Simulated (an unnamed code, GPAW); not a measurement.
# BeSnSb$_{2}$ with PBE in single-zeta orbitals from a Python script

These are simulated results from GPAW 26.7.0, not measurements. The cell was built from a prototype and was relaxed with r2SCAN in plane waves (unnamed code). It may be hypothetical. All runs are without spin polarisation.

It is trigonal, P3m1 (No. 156); conventional cell a = 4.276 Å, c = 7.163 Å, 28.36 Å³ an atom. Be is surrounded by 4 Sb at 2.51–2.57 Å; Sn is surrounded by 4 Sb at 2.80–2.82 Å; Sb is surrounded by 1 Be at 2.57 Å and 3 Sn at 2.82 Å; Sb is surrounded by 3 Be at 2.51 Å and 1 Sn at 2.80 Å.

The basis is minimal: single zeta, one radial function for each shell that the log's basis lists. It describes the filled bands fairly and the empty ones poorly.

Input script:

```python
import json
from ase import Atoms
from gpaw import GPAW, PW, FermiDirac

atoms = Atoms(['Be', 'Sn', 'Sb', 'Sb'],
              cell=[[4.27623193, 0.0, 0.0], [-2.13811596, 3.70332548, 0.0], [0.0, 0.0, 7.16300854]],
              scaled_positions=[[0.333333333, 0.666666667, -0.024096066], [0.666666667, 0.333333333, 0.524737224], [0.333333333, 0.666666667, 0.334182026], [0.666666667, 0.333333333, 0.915176816]],
              pbc=True)
calc = GPAW(mode='lcao', basis='sz(dzp)', h=0.2, xc='PBE', kpts={'size': (6, 6, 2), 'gamma': True},
            occupations=FermiDirac(0.02), maxiter=100, legacy_gpaw=True, txt='gpaw.txt')
atoms.calc = calc
res = {'energy': atoms.get_potential_energy(force_consistent=True)}
res['electrons'] = calc.get_number_of_electrons()
res['k'] = calc.get_ibz_k_points().tolist()
res['levels'] = [calc.get_eigenvalues(kpt=i).tolist() for i in range(len(res['k']))]
points = [[0.0, 0.0, 0.0], [0.5, 0.0, 0.0], [0.333333, 0.333333, 0.0], [0.0, 0.0, 0.5], [0.5, 0.0, 0.5], [0.333333, 0.333333, 0.5], [0.0, 0.333333, 0.25]]
bands = calc.fixed_density(kpts=points, symmetry='off', txt='bands.txt')
res['points'] = [bands.get_eigenvalues(kpt=i).tolist() for i in range(len(points))]
json.dump(res, open('results.json', 'w'))
print('free energy (eV):', round(res['energy'], 5))
```

Command: `python run.py`.

The log gpaw.txt, trimmed of paths, versions and times, then the last line on the terminal. An iter line gives the energy in eV and the logarithms of the changes of orbitals (plane waves alone) and density (c: converged):

```
___ ___ ___ _ _ _
 |   |   |_  | | | |

 | | | | | . | | | |

 |__ |  _|___|_____|  26.7.0
 |___|_|

Input parameters:
  basis: sz(dzp)
  h: 0.2
  kpts: {gamma: True,
         size: (6, 6, 2)}
  maxiter: 100
  mode: lcao
  occupations: {fixmagmom: False,
                name: fermi-dirac,
                width: 0.02}
  xc: PBE

System changes: positions, numbers, cell, pbc, initial_charges, initial_magmoms

Initialize ...

species:
  Be:
    name:    Beryllium
    Z:       4.0
    valence: 2
    core:    2
    charge:  0.0  # [|e|]
    compensation charges:
      type: gauss
      rc: 0.25  # [Å]
      lmax: 2
    cutoffs:
      filter: 1.42  # [Å]
      core: 1.77  # [Å]
    projectors
    | kind |    occ | energy [eV] | rcut [Å] |

    |------|--------|-------------|----------|

    |   2s |  2.000 |      -5.610 |    0.794 |

    |   2p |  0.000 |      -2.018 |    0.794 |

    |    s |        |      21.602 |    0.794 |

    LCAO basis set for Be:
      Name: sz(dzp)
      Number of radial functions: 1
      Number of spherical harmonics: 1
        l=0, rc=8.2188 Bohr: 2s-sz confined orbital
      Number of RI-basis functions 0

  Sn:
    name:    Tin
    Z:       50.0
    valence: 14
    core:    36
    charge:  0.0  # [|e|]
    compensation charges:
      type: gauss
      rc: 0.38  # [Å]
      lmax: 2
    cutoffs:
      filter: 2.23  # [Å]
      core: 2.35  # [Å]
    projectors
    | kind |    occ | energy [eV] | rcut [Å] |

    |------|--------|-------------|----------|

    |   5s |  2.000 |     -10.538 |    1.201 |

    |   5p |  2.000 |      -3.696 |    1.270 |

    |   4d | 10.000 |     -25.845 |    1.185 |

    |    s |        |      16.674 |    1.201 |

    |    p |        |      23.515 |    1.270 |

    |    d |        |       1.367 |    1.185 |

    LCAO basis set for Sn:
      Name: sz(dzp)
      Number of radial functions: 3
      Number of spherical harmonics: 9
        l=0, rc=7.1250 Bohr: 5s-sz confined orbital
        l=1, rc=9.5469 Bohr: 5p-sz confined orbital
        l=2, rc=4.0625 Bohr: 4d-sz confined orbital
      Number of RI-basis functions 0

  Sb:
    name:    Antimony
    Z:       51.0
    valence: 15
    core:    36
    charge:  0.0  # [|e|]
    compensation charges:
      type: gauss
      rc: 0.36  # [Å]
      lmax: 2
    cutoffs:
      filter: 2.23  # [Å]
      core: 2.23  # [Å]
    projectors
    | kind |    occ | energy [eV] | rcut [Å] |

    |------|--------|-------------|----------|

    |   5s |  2.000 |     -12.815 |    1.154 |

    |   5p |  3.000 |      -4.830 |    1.233 |

    |   4d | 10.000 |     -33.514 |    1.196 |

    |    s |        |      14.396 |    1.154 |

    |    p |        |      22.381 |    1.233 |

    |    d |        |      -6.303 |    1.196 |

    LCAO basis set for Sb:
      Name: sz(dzp)
      Number of radial functions: 3
      Number of spherical harmonics: 9
        l=0, rc=6.6250 Bohr: 5s-sz confined orbital
        l=1, rc=8.6719 Bohr: 5p-sz confined orbital
        l=2, rc=3.7656 Bohr: 4d-sz confined orbital
      Number of RI-basis functions 0

Reference energy: -520971.994777  # eV

Spin-paired calculation

Convergence criteria:
 Maximum [total energy] change in last 3 cyles: 0.0005 eV / valence electron
 Maximum integral of absolute [dens]ity change: 0.0001 electrons / valence electron
 Maximum integral of absolute [eigenst]ate change: 4e-08 eV^2 / valence electron
 Maximum number of scf [iter]ations: 100
 (Square brackets indicate name in SCF output, whereas a 'c' in
 the SCF output indicates the quantity has converged.)

Symmetries present (total): 2

  ( 1  1  0)  ( 1  0  0)
  ( 0 -1  0)  ( 0  1  0)
  ( 0  0  1)  ( 0  0  1)

72 k-points: 6 x 6 x 2 Monkhorst-Pack grid + [1/12,1/12,1/4]
26 k-points in the irreducible part of the Brillouin zone
       k-points in crystal coordinates                weights
   0:     0.00000000    0.00000000    0.00000000          1/72
   1:     0.00000000    0.00000000    0.50000000          1/72
   2:     0.16666667   -0.33333333    0.00000000          2/72
   3:     0.16666667   -0.33333333    0.50000000          2/72
   4:     0.16666667   -0.16666667    0.00000000          4/72
   5:     0.16666667   -0.16666667    0.50000000          4/72
   6:     0.16666667    0.00000000    0.00000000          2/72
   7:     0.16666667    0.00000000    0.50000000          2/72
   8:     0.33333333   -0.33333333    0.00000000          4/72
   9:     0.33333333   -0.33333333    0.50000000          4/72
          ...
  25:     0.50000000    0.50000000    0.50000000          2/72

Wave functions: LCAO
  Diagonalizer: Serial LAPACK
  Atomic Correction: dense with blas
  Data-type: complex

Occupation numbers: Fermi-Dirac:
  width: 0.0200  # eV

Eigensolver
   LCAO using direct dense diagonalizer

Densities:
  Coarse grid: 20*20*36 grid
  Fine grid: 40*40*72 grid
  Total Charge: 0.000000

Density mixing:
  Method: separate
  Backend: msr1
  Linear mixing parameter: 0.05
  old densities: 10
  Width of damping distribution: 1.1
  Damping of long wavelength oscillations: 20

Hamiltonian:
  XC and Coulomb potentials evaluated on a 40*40*72 grid
  Using the PBE Exchange-Correlation functional
  Interpolation: tri-quintic (5. degree polynomial)
  Poisson solver: FastPoissonSolver using
    Stencil: 8*3+1=25 point O(h^6) finite-difference Laplacian
    FFT axes: [np.int64(0), np.int64(1), np.int64(2)]
    FST axes: []

XC parameters: PBE with 2 nearest neighbor stencil

Total number of cores used: 1

Number of atoms: 4
Number of atomic orbitals: 28
Number of bands in calculation: 28
Number of valence electrons: 46
Bands to converge: occupied
Positions:
   0 Be     0.000000    2.468884   -0.172600    ( 0.0000,  0.0000,  0.0000)
   1 Sn     2.138116    1.234442    3.758697    ( 0.0000,  0.0000,  0.0000)
   2 Sb     0.000000    2.468884    2.393749    ( 0.0000,  0.0000,  0.0000)
   3 Sb     2.138116    1.234442    6.555419    ( 0.0000,  0.0000,  0.0000)

Unit cell:
           periodic     x           y           z      points  spacing
  1. axis:    yes    4.276232    0.000000    0.000000    20     0.1852
  2. axis:    yes   -2.138116    3.703325    0.000000    20     0.1852
  3. axis:    yes    0.000000    0.000000    7.163009    36     0.1990

  Lengths:   4.276232   4.276232   7.163009
  Angles:   90.000000  90.000000 120.000000

Effective grid spacing dv^(1/3) = 0.1990

iter:   1    -8.840661        c
iter:   2    -8.739455        c -1.36
iter:   3    -8.126808        c -1.39
iter:   4    -8.118145        c -2.14
iter:   5    -8.117273c       c -2.69
iter:   6    -8.117142c       c -3.34
iter:   7    -8.117135c       c -3.96
iter:   8    -8.117134c       c -4.37c

Converged after 8 iterations.

Energy contributions relative to reference atoms: (reference = -520971.994777)

Kinetic:       +230.520873
Potential:     -209.087510
External:        +0.000000
XC:             -29.745811
Entropy (-ST):   -0.000978
Local:           +0.195803
SIC:             +0.000000
--------------------------
Free energy:     -8.117623
Extrapolated:    -8.117134

Showing only first 2 kpts
 Kpt  Band  Eigenvalues  Occupancy
  0    21      5.97170    2.00000
  0    22      6.30100    0.93107
  0    23      6.30139    0.92122
  0    24      7.78134    0.00000

  1    21      5.82796    2.00000
  1    22      5.82835    2.00000
  1    23      7.02687    0.00000
  1    24      7.64898    0.00000

Fermi level: 6.29823

No gap
No difference between direct/indirect transitions

free energy (eV): -8.11762
```

The gap in the log is over the mesh alone; results.json adds the listed points. PBE in single-zeta orbitals gives no gap (an overlap of 0.06 eV at the points read). On the same cell, plane-wave PBE (unnamed code, 12×12×4 k points and the special points) gives no gap (an overlap of 0.12 eV at the points read) and r2SCAN no gap at the points read; on shared hosts these took about 28 and 61 core-seconds on the 4-atom cell. Spin-orbit coupling, left out in all these runs, can cut or reorder the gap by tenths of an eV, up to about 1 eV with Pb or Bi.

No spin-orbit coupling is included; it can move band edges with weight on the heavy atoms by tenths of an eV.
